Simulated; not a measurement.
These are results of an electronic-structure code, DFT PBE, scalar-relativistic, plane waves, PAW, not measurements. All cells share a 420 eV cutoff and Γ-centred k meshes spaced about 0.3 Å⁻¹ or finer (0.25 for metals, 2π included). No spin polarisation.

All energies are static (0 K, no zero-point motion).

Compare these two cells of RbTlS, each relaxed at this level.

A.

```
Rb Tl S
1.0
     2.43054    1.40327   10.60390
    -2.43054    1.40327   10.60390
     0.00000   -2.80655   10.60390
Rb Tl S
2 2 2
Direct
  0.29343 0.29343 0.29343
  0.70657 0.70657 0.70657
  0.12846 0.12846 0.12846
  0.87155 0.87155 0.87155
  0.41664 0.41664 0.41664
  0.58336 0.58336 0.58336
```

B.

```
Rb Tl S
1.0
     2.92297    1.68758    3.76483
    -2.92297    1.68758    3.76483
     0.00000   -3.37516    3.76483
Rb Tl S
1 1 1
Cartesian
  0.0000 0.0000 9.9329
  0.0000 0.0000 3.9288
  0.0000 0.0000 6.7173
```

Question: Which form is favoured at zero pressure, and by what margin per atom?

Answer: B is lower, by 29 meV/atom. A has space group R-3m (No. 166), 36.2 Å³/atom and a gap of 2.00 eV on its mesh; B has space group R3m (No. 160), 37.1 Å³/atom and a gap of 1.79 eV. Counting S atoms around Rb and Tl (those within 1.25 times the shortest such distance or 1.15 times the sum of covalent radii, 1.27 where that leaves under three; the shortest distance is added where it exceeds 1.18 times the sum of covalent radii), A has Rb 3, Tl 3 from 3.2 Å and B has Rb 4, Tl 1. Both come from trial cells of a structure search, whose lowest cell (R3m, 36.3 Å³/atom) lies 66 meV/atom below the lower of the two.

Spin–orbit coupling, which can matter for Tl, is left out. Kohn–Sham gaps at this level usually fall short of measured ones. The missing spin–orbit coupling can work the other way here. With atoms moved at random, B (by 66 meV/atom) fell into a lower structure. A had no clear such test and can be a saddle point. Some candidate types were left out of the draw beforehand, so a known form may be missing.

Cost: 3 of the runs behind this (PBE cell relaxation; inputs of 3 to 6 atoms) took 41 to 95 s of wall time each, on one thread of Intel Xeon Platinum 8259CL (Skylake/Cascade Lake). Launch command: `dft run input.yaml --threads 1 --pin off --max-ram 2560MiB --backend cpu --events-out ev --progress --plain --runs-dir out`. The hosts were shared, so the times are rough. The program was a development build.
